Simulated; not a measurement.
Method: DFT PBE, scalar-relativistic, plane waves, PAW. Settings: cutoff 420 eV, Γ-centred meshes spaced at most about 0.3 Å⁻¹, and about 0.25 Å⁻¹ or finer for metals (2π included), Gaussian smearing. No spin polarisation in the final relaxations.

These are static total energies at zero pressure. All come from trial cells, and lower structures may exist.

Question: Order these relaxed structures of La2Ge2W by energy, lowest first, with the energy over the lowest of them.
A.

```
CELL_PARAMETERS angstrom
4.65485 0.00000 0.00000
-2.32743 4.03122 0.00000
0.00000 0.00000 8.72161
ATOMIC_POSITIONS crystal
La 0.00000 0.00000 0.20337
La 0.00000 0.00000 0.79663
Ge 0.33333 0.66667 0.50000
Ge 0.66667 0.33333 0.50000
W 0.00000 0.00000 0.50000
```

B.

```
CELL_PARAMETERS angstrom
4.43636 0.00000 0.00000
-2.21818 3.84200 0.00000
0.00000 0.00000 8.39311
ATOMIC_POSITIONS crystal
La 0.66667 0.33333 0.27685
La 0.33333 0.66667 0.72315
Ge 0.66667 0.33333 0.90455
Ge 0.33333 0.66667 0.09545
W 0.00000 0.00000 0.00000
```

C.

```
CELL_PARAMETERS angstrom
-2.13719 2.13719 7.22147
2.13719 -2.13719 7.22147
2.13719 2.13719 -7.22147
ATOMIC_POSITIONS crystal
La 0.61778 0.61778 0.00000
La 0.38222 0.38222 0.00000
Ge 0.82828 0.82828 0.00000
Ge 0.17172 0.17172 0.00000
W 0.00000 0.00000 0.00000
```

D.

```
CELL_PARAMETERS angstrom
-1.82462 1.82462 9.43134
1.82462 -1.82462 9.43134
1.82462 1.82462 -9.43134
ATOMIC_POSITIONS crystal
La 0.40248 0.40248 0.00000
La 0.59752 0.59752 0.00000
Ge 0.75000 0.25000 0.50000
Ge 0.25000 0.75000 0.50000
W 0.00000 0.00000 0.00000
```

Answer: B (0 meV/atom), C (164 meV/atom), D (438 meV/atom), A (477 meV/atom). Forms: B P-3m1; C I4/mmm; D I4/mmm; A P6/mmm. Counting Ge atoms around La and W (those within 1.25 times the shortest such distance or 1.15 times the sum of covalent radii, 1.27 where that leaves under three; a plus sign parts nearer from farther groups; the shortest distance is added where it exceeds 1.18 times the sum of covalent radii): B has La 4, W 6; C has La 5, W 2; D has La 4, W 8+16 from 5.1 Å; A has La 6, W 6. D holds Ge–Ge nets (shortest 2.58 Å) (bonds between like non-metal atoms; other contacts aren't counted).

Spin–orbit coupling, which can matter for W, is left out. Cells relaxed within their symmetry can be saddle points. Some types were kept out of the candidates beforehand, so the set may lack a known form.

Time and hardware: 4 of the runs behind this (PBE cell relaxation; inputs of 5 atoms) took 41 s to 3.5 min of wall time each, on one thread of Intel Xeon 6975P-C (Granite Rapids). Launch command: `dft run input.yaml --threads 1 --pin off --max-ram 2560MiB --backend cpu --events-out ev --progress --plain --runs-dir out`. The hosts were shared, and the program was a development build.
